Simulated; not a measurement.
Computed with an electronic-structure code, DFT PBE, scalar-relativistic, plane waves, PAW. Several structures of GaHg2 were relaxed, and the powder pattern of one of them was computed from 10° to 70° in 2θ (λ = 1.5406 Å; lines under 1 % are left out).

Cu Kα1 powder pattern (kinematic, no thermal factors).
```csv
2θ (°),relative intensity
17.84,9
25.33,54
28.38,10
31.46,100
36.13,44
38.66,12
46.56,2
46.78,12
48.64,52
52.02,14
52.81,9
53.74,7
53.94,2
55.43,1
58.72,7
59.45,11
61.04,2
62.07,11
65.66,16
66.48,3
```

Question: Which structure gives it?
A.

```
Ga Hg
1.0
     0.00000    4.27969    4.27969
     4.27969    0.00000    4.27969
     4.27969    4.27969    0.00000
Ga Hg
2 4
Direct
  0.00000 0.00000 0.00000
  0.25000 0.25000 0.25000
  0.62500 0.62500 0.62500
  0.12500 0.62500 0.62500
  0.62500 0.62500 0.12500
  0.62500 0.12500 0.62500
```

B.

```
Ga Hg
1.0
     7.02656    0.00000    0.00000
     0.00000    7.02656    0.00000
     0.00000    0.00000    3.46391
Ga Hg
2 4
Direct
  0.00000 0.00000 0.00000
  0.50000 0.50000 0.50000
  0.27221 0.27221 0.00000
  0.22779 0.77221 0.50000
  0.72779 0.72779 0.00000
  0.77221 0.22779 0.50000
```

C.

```
Ga Hg
1.0
     5.37009    0.00000    0.00000
    -2.68504    4.65063    0.00000
     0.00000    0.00000    2.94172
Ga Hg
1 2
Direct
  0.00000 0.00000 0.00000
  0.33333 0.66667 0.50000
  0.66667 0.33333 0.50000
```

Answer: B. Its strongest line, at 2θ = 31.46°, has d = λ/(2 sin θ) = 2.842 Å and is the (1 1 1) reflection of the conventional P4_2/mnm cell with a = 7.027 Å, c = 3.464 Å. The others have their strongest lines at 34.7° (A); 33.3° (C).

The cells needn't be stable.
